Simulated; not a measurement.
## BiSb, one cell by several methods

```
Sb Bi
1.0
     0.00000    3.56915    3.56915
     3.56915    0.00000    3.56915
     3.56915    3.56915    0.00000
Sb Bi
1 1
Direct
  0.00000 0.00000 0.00000
  0.25000 0.25000 0.25000
```

Atoms are numbered in the order listed.

The structure comes from a relaxation in the same program, started in the zincblende type, and has space group F-43m. Whether it is a known phase or the ground state wasn't checked.

No spin–orbit coupling, which matters for the heavy atoms here.

All numbers are computed: DFT, PBE, PAW with the program's default frozen-core files, scalar-relativistic; DFT, PBE, all-electron PAW with datasets made for the crystal, scalar-relativistic; DFT, PBE, all-electron LAPW, scalar-relativistic.

For PAW: a Γ-centred 10×10×10 k mesh, Fermi–Dirac smearing of 0.08 eV, cutoff 420 eV, no spin polarisation. The crystal-made all-electron datasets (AE datasets) take a cutoff of 240 eV at this cell. LAPW targets a basis error of 1 meV/atom. The runs share mesh, smearing and spin set-up. Plane-wave (PAW) pressures include the program's estimate of the Pulay term.

Stress and pressure are positive in compression.

Levels count from the Fermi level.

```
                      quantity     PAW  AE datasets    LAPW
                pressure (GPa)    0.05         0.06    0.06
highest filled level at Γ (eV)  -1.492       -1.493  -1.493
  lowest empty level at Γ (eV)   0.728        0.727   0.727
highest filled level at X (eV)  -0.258       -0.257  -0.257
  lowest empty level at X (eV)   4.204        4.203   4.203
highest filled level at W (eV)  -3.340       -3.341  -3.340
  lowest empty level at W (eV)   0.443        0.442   0.442
```

Time and hardware: 3 timed runs behind this (inputs of 2 atoms) took 33 to 50 s of wall time each, on one thread (processor not recorded). The program was a development build.
